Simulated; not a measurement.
# YAgGe, a known structure type with other elements, at an estimated volume

```
Y Ag Ge
1.0
     7.12567    0.00000    0.00000
    -3.56284    6.17101    0.00000
     0.00000    0.00000    4.20972
Y Ag Ge
3 3 3
Direct
  0.58280 0.00000 0.00000
  0.41720 0.41720 0.00000
  0.00000 0.58280 0.00000
  0.33330 0.66670 0.50000
  0.66670 0.33330 0.50000
  0.00000 0.00000 0.00000
  0.24590 0.00000 0.50000
  0.75410 0.75410 0.50000
  0.00000 0.24590 0.50000
```

The numbers come from plane-wave PAW DFT: PBE, no spin polarisation, 420 eV, 6×6×8 Γ-centred k points, gaussian occupations (width 0.2636 eV). Nothing was relaxed.

Task: What do density and ELF say about some of the short contacts?

Result: Ag–Ge at 2.74 Å: least valence density 0.29 e/Å³ and ELF 0.32 there. Y–Ag at 2.97 Å: least valence density 0.18 e/Å³ and ELF 0.14 there. Ge–Ge at 3.03 Å: least valence density 0.18 e/Å³ and ELF 0.32 there. Both are smooth PAW fields, read partly inside the augmentation spheres.

Task: Which atom feels the largest force, and which way?

Result: The largest is on Ge7 (and as large on other atoms): 0.60 eV/Å, components (0.60, 0.00, 0.00). It makes 130° with the line to a nearest neighbour, Ag6 at 2.74 Å.

Task: Is the cell too large or too small?

Result: The pressure is 3.7 GPa (compression positive), so with the atoms held at these fractions the cell would first expand.

Task: How is the charge shared?

Result: Bader charges in e: Y +1.55, Ag -1.20 to -0.54, Ge -0.57. In the mean Y gives up most and Ag takes most.

Task: Is it stable against the elements?

Result: -0.41 eV an atom against the elements' usual phases (free molecules for gases, crystals otherwise, with no correction for O₂ or N₂), so it is bound against them; other compounds may still compete. Relaxing would lower it.

Task: Is there a gap?

Result: It is a metal, with about 4.1 states/eV a cell as the mean within 0.25 eV of the Fermi level, mostly Y d (49 %) and Ge p (22 %).

Origin: a known structure type with other elements, at an estimated volume, so it need not be a known compound. Caveats: wide smearing.

Run time: the run behind this (9 atoms in its input) took 1.8 min (wall time) on one thread (processor not recorded). The program was a development build.
